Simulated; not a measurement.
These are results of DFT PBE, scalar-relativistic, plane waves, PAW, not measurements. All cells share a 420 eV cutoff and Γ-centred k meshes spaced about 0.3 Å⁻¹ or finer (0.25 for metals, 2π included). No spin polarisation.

Temperature and zero-point effects are left out.

Two relaxed structures of SnGeTe3:

A.

Space group R-3:H (No. 148). a = 7.235 Å, b = 7.235 Å, c = 22.164 Å, α = 90.00°, β = 90.00°, γ = 120.00°
```json
{"atom": "Sn", "site": "6c", "symmetry": "3.", "x": "0.6667", "y": "0.3333", "z": "0.0002"}
{"atom": "Ge", "site": "6c", "symmetry": "3.", "x": "0.6667", "y": "0.3333", "z": "0.2776"}
{"atom": "Te", "site": "18f", "symmetry": "1", "x": "0.3222", "y": "0.3341", "z": "0.2418"}
```

B.

Space group P3m1 (No. 156). a = 4.191 Å, b = 4.191 Å, c = 10.096 Å, α = 90.00°, β = 90.00°, γ = 120.00°
```
atom  site  symmetry       x       y       z
  Sn    1a       3m. 0.0000  0.0000  0.3686
  Ge    1b       3m. 0.3333  0.6667  0.9829
  Te    1b       3m. 0.3333  0.6667  0.5413
  Te    1c       3m. 0.6667  0.3333  0.1821
  Te    1a       3m. 0.0000  0.0000  0.8351
```

Question: Which would you expect to be lower, and how large is the difference?

Answer: A is lower, by 27 meV/atom. A has space group R-3 (No. 148), 33.5 Å³/atom and no gap on its mesh; B has space group P3m1 (No. 156), 30.7 Å³/atom and no gap. Counting Te atoms around Ge and Sn (those within 1.25 times the shortest such distance or 1.15 times the sum of covalent radii; a plus sign parts nearer from farther groups), A has Sn 6, Ge 3 and B has Sn 6, Ge 3+3. A holds Ge–Ge pairs (shortest 2.47 Å); in B the shortest Ge–Ge distance is 4.19 Å. Both come from trial cells of a structure search.

For metals, differences of a few meV/atom aren't resolved. Weakly bound directions are ill-defined at this level, which has no dispersion term (R-3, P3m1), and this can change margins and order among such cells. These runs have no spin–orbit coupling, which can matter for Te. Cells relaxed within their symmetry can be saddle points.

Run times: of two of the runs behind this (PBE cell relaxation; inputs of 5 to 10 atoms), the shorter needed 7.6 min of wall time and the longer 14 min, on one thread of Intel Xeon at 2.5 GHz (Skylake/Cascade Lake). Launch command: `dft run input.yaml --threads 1 --pin off --max-ram 2560MiB --backend cpu --events-out ev --progress --plain --runs-dir out`. The hosts were shared, so the times are rough. The program was a development build.
